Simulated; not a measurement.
BeI₂, CdCl2 type, relaxed with r2SCAN+rVV10: 9 runs, each a construction of maximally localised Wannier functions. It is trigonal, R-3m (No. 166); conventional cell a = 3.834 Å, c = 20.027 Å, 28.33 Å³ an atom. Around Be lie 6 I at 2.68 Å; around I lie 3 Be at 2.68 Å. These are computed values for a spin-unpolarised cell that may be hypothetical; none is a measurement.

```yaml
crystal:
  lattice:
    - [1.91696, 1.10676, 6.67558]
    - [-1.91696, 1.10676, 6.67558]
    - [0.00000, -2.21352, 6.67558]
  atoms:
    - { symbol: Be, position: [0.00000, 0.00000, 0.00000] }
    - { symbol: I, position: [0.25770, 0.25770, 0.25770] }
    - { symbol: I, position: [0.74230, 0.74230, 0.74230] }
```

Windows count from the top of the filled bands; a dash means that no such window was set (without an outer window there is no disentanglement). Rows marked drawn have settings drawn at random (some not listed).

| functional | SCF mesh | trial orbitals | functions | mesh | window (eV) | frozen (eV) | settings | Ω total (Å²) | Ω invariant (Å²) | largest spread (Å²) | least projectability | interpolation miss of the model's filled bands (eV, to the nearest computed level) |
| --- | --- | --- | --- | --- | --- | --- | --- | --- | --- | --- | --- | --- |
| PBE | 6×6×6 | I s, I p | 8 | 6×6×6 | – | – | chosen | 13.69 | 11.92 | 1.73 | 0.87 | 0.036 |
| PBE | 6×6×6 | I s, I p | 8 | 4×4×4 | – | – | chosen | 12.85 | 11.04 | 1.61 | 0.88 | 0.129 |
| PBE | 6×6×6 | I p | 6 | 6×6×6 | – | – | chosen | 14.67 | 14.44 | 2.44 | 0.80 | 0.037 |
| r2SCAN | 6×6×6 | I s, I p | 8 | 6×6×6 | – | – | chosen | 13.34 | 11.54 | 1.68 | 0.88 | 0.031 |
| HSE06 | 6×6×6 | I p | 6 | 6×6×6 | – | – | chosen | 14.30 | 14.10 | 2.38 | 0.80 | – |
| PBE | 6×6×6 | I s, I p | 8 | 5×5×5 | – | – | drawn | 13.37 | 11.58 | 1.68 | 0.87 | 0.083 |

Question: Estimate from these rows what the further settings give.
```csv
functional,SCF mesh,trial orbitals,functions,mesh,window (eV),frozen (eV),settings
PBE,6×6×6,"I s, I p",8,8×8×8,–,–,chosen
HSE06,6×6×6,"I s, I p",8,6×6×6,–,–,chosen
PBE,6×6×6,"I s, I p",8,3×3×3,–,–,drawn
```

Answer:

| functional | SCF mesh | trial orbitals | functions | mesh | window (eV) | frozen (eV) | settings | Ω total (Å²) | Ω invariant (Å²) | largest spread (Å²) | least projectability | interpolation miss of the model's filled bands (eV, to the nearest computed level) |
| --- | --- | --- | --- | --- | --- | --- | --- | --- | --- | --- | --- | --- |
| PBE | 6×6×6 | I s, I p | 8 | 8×8×8 | – | – | chosen | 14.02 | 12.29 | 1.77 | 0.88 | 0.012 |
| HSE06 | 6×6×6 | I s, I p | 8 | 6×6×6 | – | – | chosen | 13.30 | 11.51 | 1.68 | 0.89 | – |
| PBE | 6×6×6 | I s, I p | 8 | 3×3×3 | – | – | drawn | 11.92 | 10.12 | 1.52 | 0.89 | 0.377 |

A dash in the last column means that the miss wasn't evaluated.

For I s, I p with PBE the spread goes 12.85 Å² (4×4×4), 13.69 Å² (6×6×6), 14.02 Å² (8×8×8): finite differences on a coarse mesh understate it.

Spin-orbit coupling is left out, which matters wherever the heavy atoms make up the band edges.

Run times: 9 timed runs behind this (inputs of 3 atoms) took 1.9 s to 6.6 min of wall time each (median 4 s), on 4 threads of Arm Neoverse V2. Launch command: `dft run input.yaml --threads 4 --pin off --max-ram 3686MiB --backend cpu --events-out ev --progress --plain --runs-dir out`. The hosts were shared with other jobs. The program was a development build.
